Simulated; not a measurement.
Method: DFT PBE, scalar-relativistic, plane waves, PAW. Cutoff 420 eV, Γ-centred 6×6×4 mesh (12-atom cell), Gaussian smearing of 0.02 eV, no spin polarisation.

Formation energies are uncorrected and count from the elements' standard states at the same level.

Question: Propose a candidate for a trigonal semiconductor that holds Zn and 2 more elements, with a gap near 2.8 eV, a formation energy near −1.22 eV/atom and a density near 2.63 g/cm³, in a cell of 12 atoms. Its symmetry should be P31m (No. 157).

Answer: Mg2ZnS3, space group P31m (No. 157). Mg on a site of symmetry m has 4 S at 2.44–2.48 Å; Mg on a site of symmetry 3m has 4 S at 2.46–2.49 Å; around Zn lie 4 S at 2.36–2.39 Å; around S on a site of symmetry m lie 2 Zn at 2.39 Å and 2 Mg at 2.48–2.49 Å; 2 more sites not described.

```cif
data_structure
_symmetry_space_group_name_H-M 'P 1'
_symmetry_Int_Tables_number 1
_cell_length_a 6.8950
_cell_length_b 6.8950
_cell_length_c 6.4491
_cell_angle_alpha 90.000
_cell_angle_beta 90.000
_cell_angle_gamma 120.000
_cell_volume 265.52
loop_
_atom_site_label
_atom_site_type_symbol
_atom_site_fract_x
_atom_site_fract_y
_atom_site_fract_z
_atom_site_occupancy
Mg1 Mg 0.33680 0.33680 0.00278 1
Mg2 Mg 0.00000 0.66320 0.00278 1
Mg3 Mg 0.66320 0.00000 0.00278 1
Mg4 Mg 0.00000 0.00000 0.50421 1
Zn1 Zn 0.66667 0.33333 0.50466 1
Zn2 Zn 0.33333 0.66667 0.50466 1
S1 S 0.34424 0.34424 0.38664 1
S2 S 0.00000 0.65576 0.38664 1
S3 S 0.65576 0.00000 0.38664 1
S4 S 0.66667 0.33333 0.87105 1
S5 S 0.33333 0.66667 0.87105 1
S6 S 0.00000 0.00000 0.88611 1
```

| Item | Value |
| --- | --- |
| Volume per atom | 22.13 Å³ |
| Density | 2.63 g/cm³ |
| Formation energy | −1.222 eV/atom |
| Gap on the 6×6×4 mesh of the 12-atom cell | 2.81 eV |

It was reached by relaxing an invented guess, and it needn't be the stable form of this composition. The answer needn't be unique; the calculation gave this one.

Kohn–Sham gaps at this level usually fall short of measured ones. The reference form of S is held partly by dispersion forces, which this level lacks. A later test with randomly moved atoms came back to the same energy, though modes that don't fit the test's cell weren't probed.

Wall-clock times with 12 atoms in the input, where recorded: PBE single point, 12 s; PBE cell relaxation (2 runs), 93 s to 1.7 min each. They ran on one thread of Arm Neoverse V1. Launch command: `dft run input.yaml --threads 1 --pin off --max-ram 2560MiB --backend cpu --events-out ev --progress --plain --runs-dir out`. Each time covers all that its run computed. The hosts were shared with other jobs. The program was a development build.
